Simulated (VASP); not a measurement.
**HgS (zincblende): one LDA relaxation of cell and atoms in two programs**

Start cell

```
Hg S
1.0
     0.00000    2.99581    2.99581
     2.99581    0.00000    2.99581
     2.99581    2.99581    0.00000
Hg S
1 1
Direct
  0.00000 0.00000 0.00000
  0.25000 0.25000 0.25000
```

Datasets and cutoffs are each program's own. VASP's cell holds 18 valence electrons and the unnamed code's 26. LDA means the Perdew–Zunger form with relativistic exchange in VASP and the Perdew–Wang form in the unnamed code.

Cutoffs: 600 eV in VASP, 420 eV in the unnamed code. k meshes: 6×6×6 and 6×6×6.

|  | VASP | unnamed code |
| --- | --- | --- |
| relaxed cell vector lengths | 4.124, 4.124, 4.124 Å | 4.111, 4.111, 4.111 Å |
| relaxed cell volume | 49.58 Å³ | 49.11 Å³ |

Time and hardware: the LDA relaxation behind this (2 atoms in its input) took 6.5 s (wall time) on one MPI rank of Intel Xeon 6975P-C. Command: `mpirun -np 1 vasp_std`. The host was shared with other jobs.
